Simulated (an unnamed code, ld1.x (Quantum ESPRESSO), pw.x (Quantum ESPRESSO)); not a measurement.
**From atom to crystal: PAW potential for Pd (Z = 46)**

| Quantity | Value |
| --- | --- |
| Element | Pd (Z = 46) |
| Generator | ld1.x (Quantum ESPRESSO) 7.5 |
| Type | PAW |
| Functional | LDA (PW92) |
| Relativity | scalar-relativistic |
| Frozen core | [Kr] |
| Valence charge | 10 |
| Reference configuration | 4d9.5 5s0 5p0 (charge +0.5) |
| Partial waves | 5s (bound, empty): rcut 1.85, rcutus 2.50 bohr; 5s channel at 2.8 Ry: rcut 1.85, rcutus 2.50 bohr; 5p (bound, empty): rcut 3.05, rcutus 3.20 bohr; 5p channel at 0.45 Ry: rcut 3.05, rcutus 3.20 bohr; 4d (bound): rcut 1.65, rcutus 2.05 bohr; 4d channel at 3.55 Ry: rcut 1.65, rcutus 2.05 bohr |
| Local potential | all-electron potential smoothed inside 2.60 bohr (lloc = -1) |
| Core correction | Bessel-smoothed model core, default radius (core density twice the valence density) |
| Augmentation charge | BESSEL, radius 1.80 bohr |

Crystal test: diamond Pd in pw.x 7.5, no spin, 8³ k-points, Fermi–Dirac smearing 0.01 Ry, cutoffs 50/400 Ry. The reference is all-electron LAPW (unnamed code) with the same functional, mesh and smearing; V0 and B0 come from Birch–Murnaghan fits to the pressures at five volumes. Errors are pseudo minus all-electron; Δ is the rms difference of the E(V) curves that follow from these fits, minima aligned, over ±6 % about the mean V0. Mesh and smearing are coarse, so the numbers serve the comparison and aren't converged zero-temperature values; the lattice is a test structure that the element need not adopt.

All-electron: a0 = 5.621 Å (V0 = 22.19 Å³/atom), B0 = 96.8 GPa.

Q: How far does the potential miss the all-electron equation of state?

A: mean pressure error (GPa): +0.56; a0 (Å): 5.631; a0 error (%): +0.19; B0 error (%): -0.9; Δ (meV/atom): 2.7. The largest radius (3.20 bohr) exceeds half the bond length (2.30 bohr), so the spheres overlap, which is one possible source of error among others.

```tsv
V (Å³/atom)	P all-electron (GPa)	P pseudo (GPa)
21.086	5.70	6.37
21.641	2.62	3.21
22.196	-0.01	0.56
22.751	-2.24	-1.73
23.306	-4.14	-3.69
```

Q: At the middle volume, how do free energy and pressure move when the wave cutoff is lowered (ecutrho held at 400 Ry)?

A:

```tsv
cutoff (Ry)	shift of F (meV/atom)	shift of P (GPa)
22	+406.6	-24.46
30	+48.8	-0.22
40	+6.4	-0.48
```

Input at the middle volume:

```
&control
  calculation='scf', prefix='x', pseudo_dir='./', outdir='./tmp', tstress=.true., disk_io='none'
/
&system
  ibrav=0, nat=2, ntyp=1, ecutwfc=50, ecutrho=400, nbnd=18,
  occupations='smearing', smearing='fd', degauss=0.01
/
&electrons
  conv_thr=1e-09, mixing_beta=0.4, electron_maxstep=70
/
ATOMIC_SPECIES
Pd 1.0 Pd.UPF
CELL_PARAMETERS angstrom
  0.00000000 2.81033595 2.81033595
  2.81033595 0.00000000 2.81033595
  2.81033595 2.81033595 0.00000000
ATOMIC_POSITIONS crystal
Pd 0.0000 0.0000 0.0000
Pd 0.2500 0.2500 0.2500
K_POINTS automatic
8 8 8 0 0 0
```

```bash
pw.x < Pd.scf.in > Pd.scf.out
```

Lines of the output:

```
Message from routine setup:
     using ibrav=0 with symmetry is DISCOURAGED, use correct ibrav instead
     lattice parameter (alat)  =       7.5106  a.u.
     unit-cell volume          =     299.5721 (a.u.)^3
     number of electrons       =        20.00
     number of Kohn-Sham states=           18
     kinetic-energy cutoff     =      50.0000  Ry
     charge density cutoff     =     400.0000  Ry
     scf convergence threshold =      1.0E-09
     Exchange-correlation= SLA  PW   NOGX NOGC
     number of k points=    29  Fermi-Dirac smearing, width (Ry)=  0.0100
     iteration #  1     ecut=    50.00 Ry     beta= 0.40
     total energy              =    -642.04334099 Ry
     estimated scf accuracy    <       3.98145182 Ry
     iteration #  2     ecut=    50.00 Ry     beta= 0.40
     total energy              =    -642.93824986 Ry
     estimated scf accuracy    <       0.33420708 Ry
     iteration #  3     ecut=    50.00 Ry     beta= 0.40
     total energy              =    -642.97913767 Ry
     estimated scf accuracy    <       0.00148365 Ry
     iteration #  4     ecut=    50.00 Ry     beta= 0.40
     total energy              =    -642.98064925 Ry
     estimated scf accuracy    <       0.00843624 Ry
     iteration #  5     ecut=    50.00 Ry     beta= 0.40
     total energy              =    -642.98196657 Ry
     estimated scf accuracy    <       0.00000998 Ry
     iteration #  6     ecut=    50.00 Ry     beta= 0.40
     c_bands:  2 eigenvalues not converged
     total energy              =    -642.98194553 Ry
     estimated scf accuracy    <       0.00007341 Ry
     iteration #  7     ecut=    50.00 Ry     beta= 0.40
     total energy              =    -642.98196211 Ry
     estimated scf accuracy    <       0.00000124 Ry
     iteration #  8     ecut=    50.00 Ry     beta= 0.40
     total energy              =    -642.98196260 Ry
     estimated scf accuracy    <       0.00000017 Ry
     iteration #  9     ecut=    50.00 Ry     beta= 0.40
     total energy              =    -642.98196262 Ry
     estimated scf accuracy    <       0.00000002 Ry
     iteration # 10     ecut=    50.00 Ry     beta= 0.40
     the Fermi energy is     7.7967 ev
!    total energy              =    -642.98196262 Ry
     estimated scf accuracy    <          5.1E-10 Ry
     smearing contrib. (-TS)   =      -0.01944844 Ry
     The total energy is F=E-TS. E is the sum of the following terms:
     one-electron contribution =     -14.87362733 Ry
     hartree contribution      =      27.60790381 Ry
     xc contribution           =     -68.08679696 Ry
     ewald contribution        =    -101.43167278 Ry
     one-center paw contrib.   =    -486.17832092 Ry
     convergence has been achieved in  10 iterations
          total   stress  (Ry/bohr**3)                   (kbar)     P=        5.56
     Message from routine punch:
     Nothing written, as per user request (disk_io='none')
```

The run at the middle volume (29 k-points, 10 iterations) took about 18 s on one core of a shared host (Neoverse-V2, 32 threads, 247 GiB, load 18).
